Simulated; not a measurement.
Level of theory: DFT PBE, scalar-relativistic, plane waves, PAW. Settings: cutoff 420 eV, Γ-centred meshes spaced at most about 0.3 Å⁻¹, and about 0.25 Å⁻¹ or finer for metals (2π included), Gaussian smearing. No spin polarisation.

These are static total energies at zero pressure.

Two forms of GeOs₄ were relaxed alike.

A.

```cif
data_structure
_symmetry_space_group_name_H-M 'P-6m2'
_symmetry_Int_Tables_number 187
_cell_length_a 4.4473
_cell_length_b 4.4473
_cell_length_c 5.0686
_cell_angle_alpha 90.000
_cell_angle_beta 90.000
_cell_angle_gamma 120.000
_cell_volume 86.82
loop_
_atom_site_label
_atom_site_type_symbol
_atom_site_symmetry_multiplicity
_atom_site_Wyckoff_symbol
_atom_site_fract_x
_atom_site_fract_y
_atom_site_fract_z
_atom_site_occupancy
Ge1 Ge 1 b 0.00000 0.00000 0.50000 1
Os1 Os 1 f 0.66667 0.33333 0.50000 1
Os2 Os 1 d 0.33333 0.66667 0.50000 1
Os3 Os 1 e 0.66667 0.33333 0.00000 1
Os4 Os 1 a 0.00000 0.00000 0.00000 1
```

B.

```cif
data_structure
_symmetry_space_group_name_H-M 'Im-3m'
_symmetry_Int_Tables_number 229
_cell_length_a 5.5676
_cell_length_b 5.5676
_cell_length_c 5.5676
_cell_angle_alpha 90.000
_cell_angle_beta 90.000
_cell_angle_gamma 90.000
_cell_volume 172.58
loop_
_atom_site_label
_atom_site_type_symbol
_atom_site_symmetry_multiplicity
_atom_site_Wyckoff_symbol
_atom_site_fract_x
_atom_site_fract_y
_atom_site_fract_z
_atom_site_occupancy
Ge1 Ge 2 a 0.00000 0.00000 0.00000 1
Os1 Os 8 c 0.25000 0.25000 0.25000 1
```

Task: Which would you expect to be lower, and how large is the difference?

Result: A is lower, by 215 meV/atom. A has space group P-6m2 (No. 187), 17.4 Å³/atom and no gap on its mesh; B has space group Im-3m (No. 229), 17.3 Å³/atom and no gap. Even the lower one lies +1.34 eV/atom against the reference forms of the elements (uncorrected), so neither is stable at this level. In A, Ge is surrounded by 8 Os at 2.53–2.57 Å; Os on its first site has 5 Os at 2.53–2.57 Å and 3 Ge at 2.57 Å; Os on its second site is surrounded by 3 Os at 2.57 Å and 3 Ge at 2.57 Å; 2 more sites not described. In B, Ge has 8 Os at 2.41 Å; around Os lie 2 Ge at 2.41 Å and 6 Os at 2.78 Å. Both come from invented guesses.

These runs have no spin–orbit coupling, which can matter for Os. Cells relaxed within their symmetry can be saddle points.
